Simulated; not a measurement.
What a trial cell of Si7N relaxes into

Level of theory: DFT PBE, scalar-relativistic, plane waves, PAW. Cutoff 420 eV, Gaussian smearing, Γ-centred meshes. Cell and atoms relax first on a coarse mesh, the cell is then made exact in the group found at 0.06 to 0.08 Å, and last on a converged mesh; the steps can't lower the symmetry of their start. No spin polarisation.

Recipe of this trial structure of Si7N: species swapped into a database cell of Si7Ge (P-43m, No. 215), with N on the Ge sites. Lengths were set from tabulated atomic sizes, so they are only a guess.

```
CELL_PARAMETERS angstrom
5.33166 0.00000 0.00000
0.00000 5.33166 0.00000
0.00000 0.00000 5.33166
ATOMIC_POSITIONS crystal
Si 0.25262 0.25262 0.25262
Si 0.00000 0.50000 0.50000
Si 0.50000 0.50000 0.00000
Si 0.50000 0.00000 0.50000
Si 0.74738 0.25262 0.74738
Si 0.74738 0.74738 0.25262
Si 0.25262 0.74738 0.74738
N 0.00000 0.00000 0.00000
```

Formation energies are uncorrected and refer to the elements' standard structures at the same level (N₂ as a molecule).

Question: Describe the relaxed structure.

Answer: The symmetry stays P-43m (No. 215). The volume per atom shrinks by 7.8 %, from 18.9 to 17.5 Å³. The shortest distance goes from 2.30 Å (Si–Si) to 2.02 Å (Si–N). Conventional cell: a = 5.190 Å. Si on a site of symmetry 3m is surrounded by 1 N at 2.02 Å and 3 Si at 2.33 Å; Si on a site of symmetry -42m is surrounded by 4 Si at 2.33 Å; N has 4 Si at 2.02 Å.

```xyz
8
Lattice="5.1895 0.0000 0.0000 0.0000 5.1895 0.0000 0.0000 0.0000 5.1895" Properties=species:S:1:pos:R:3 pbc="T T T"
Si    1.1670    1.1670    1.1670
Si    0.0000    2.5948    2.5948
Si    2.5948    2.5948    0.0000
Si    2.5948    0.0000    2.5948
Si    4.0226    1.1670    4.0226
Si    4.0226    4.0226    1.1670
Si    1.1670    4.0226    4.0226
N     0.0000    0.0000    0.0000
```

Question: How does it come out in energy, and is it a metal?

Answer: The energy over the elements is +0.16 eV/atom and the gap on the 6×6×6 mesh of the 8-atom cell is 0 eV (a metal).

The separate elements lie lower, so it is unstable against them.

The last run used Gaussian smearing of 0.10 eV. A structure relaxed within its symmetry needn't be a true minimum. Another cell of the same search, in R-3m, lies 121 meV/atom lower, so this cell isn't the stable form at this level.

Wall times, where recorded: PBE single point (2 runs, 8 atoms), 3.2 s each; PBE cell relaxation (3 runs, 8 to 16 atoms), 2.6 to 47 s each. They ran on one thread of AMD EPYC 9R45 (Zen 5). Launch command: `dft run input.yaml --threads 1 --pin off --max-ram 2560MiB --backend cpu --events-out ev --progress --plain --runs-dir out`. Each time covers all that its run computed. The hosts were shared, and the program was a development build.
